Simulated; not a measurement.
A set of 12 reactions (hydrogen abstraction), with CCSD(T)/CBS values in kJ/mol:

```
                                                       reaction      ΔE
                 `F[SiH2]N[SiH3]` + H• → `F[SiH2]N[SiH2]`• + H₂   -53.3
                      `[F][GaH2]` + `[OH]`• → `[F][GaH]`• + H₂O  -169.0
`N[Si](O)(Cl)Cl` + `F[C](F)F`• → `N[Si]([O])(Cl)Cl`• + `FC(F)F`    62.6
                      `[SiH3]S` + `[CH3]`• → `[SiH3][S]`• + CH₄   -75.0
                   `[F][AlH2]` + `[SiH3]`• → `[F][AlH]`• + SiH₄   -32.7
                            `[F][AlH2]` + H• → `[F][AlH]`• + H₂   -86.4
             `C[CH2][InH][NH2]` + F• → `C[CH2][In][NH2]`• + H–F  -279.0
                                  `BrCI` + H• → `Br[CH]I`• + H₂   -21.7
                       `[SiH3]S` + `[OH]`• → `[SiH3][S]`• + H₂O  -132.2
     `C[CH2][InH][NH2]` + `[SiH3]`• → `C[CH2][In][NH2]`• + SiH₄   -90.0
                            `FBBr` + `[CH3]`• → `F[B]Br`• + CH₄    -7.1
                           `[F][AlH2]` + F• → `[F][AlH]`• + H–F  -221.9
```

Isolated molecules relaxed with PBE0-D4/def2-TZVP; ΔE leaves out vibrations. CCSD(T)/CBS is the MP2 limit (def2-TZVPP, def2-QZVPP) plus CCSD(T) − MP2 in def2-TZVPP, frozen cores. Small cases extrapolate CCSD(T) itself. Functionals use def2-TZVPP. B3LYP here is the variant with VWN-RPA as its local correlation; programs differ in this. Open shells (•) are unrestricted, without spin–orbit coupling. Spin–orbit coupling would lower the free atoms: a little for F. Elements past krypton have def2 core potentials. For Br, Ga, I, In outer-core shells are correlated without core-valence functions, so the limit isn't a true one: a few kJ/mol of doubt a bond, and 10 to 20 or more in all where bonds break to atoms. Scalar relativity is left out up to krypton. Each species was taken in one conformer, which may not be the lowest.

Question: Give the mean, mean absolute and largest difference (level minus CCSD(T)/CBS, kJ/mol) for: B3LYP-D4, ωB97X-V, ωB97M-V, PBE, r2SCAN, B3LYP, MP2/def2-TZVPP, SCS-MP2/def2-TZVPP, CCSD/def2-TZVPP, CCSD(T)/def2-TZVPP, HF/def2-QZVPP, MP2/def2-QZVPP, MP2/CBS(def2), CCSD/CBS(def2). (Estimate.)

Answer: the program gave:
```csv
level,mean,mean absolute,largest
B3LYP-D4,-6.4,8.5,-20.9
ωB97X-V,5.2,7.9,22.0
ωB97M-V,3.0,5.6,15.4
PBE,-13.4,13.4,-28.6
r2SCAN,-5.0,7.2,-18.0
B3LYP,-7.1,8.7,-22.2
MP2/def2-TZVPP,1.0,11.5,28.8
SCS-MP2/def2-TZVPP,4.2,4.8,15.9
CCSD/def2-TZVPP,5.2,7.4,20.9
CCSD(T)/def2-TZVPP,2.9,4.6,13.4
HF/def2-QZVPP,31.3,36.9,105.4
MP2/def2-QZVPP,-0.9,14.0,32.6
MP2/CBS(def2),-1.8,15.6,34.9
CCSD/CBS(def2),2.5,3.0,10.0
```

The largest T1 diagnostic in the set is 0.024, for `N[Si]([O])(Cl)Cl`• (customary mark 0.045).

CCSD(T)/CBS is a level of theory with its own doubt, and the functionals carry their triple-zeta basis error, so these figures describe this set and don't rank the functionals.

Wall times of runs on species here (2 to 12 atoms): PBE0-D4/def2-TZVPP single point (26 runs), 0.05 to 9 s each on 2 to 4 threads; wB97X-V/def2-TZVPP single point (26 runs), 0.15 to 35 s each on 2 to 4 threads; wB97M-V/def2-TZVPP single point (26 runs), 0.15 to 38 s each on 2 to 4 threads; CCSD(T)/def2-TZVPP single point (26 runs), 0.1 s to 4.2 min each on 2 to 4 threads, plus one NVIDIA H100 GPU for 3 of the runs; PBE0-D4/def2-TZVP relaxation (26 runs), 0.15 to 40 s each on 2 to 4 threads, plus one NVIDIA H100 GPU for 3 of the runs; PBE0-D4/def2-TZVP vibrational analysis (24 runs), 0.15 s to 1.8 min each on 2 to 4 threads, plus one NVIDIA H100 GPU for one of the runs. They ran on various AMD EPYC, Arm Neoverse and Intel Xeon processors (where recorded). Some hosts and some GPUs were shared, and the program was a development build.
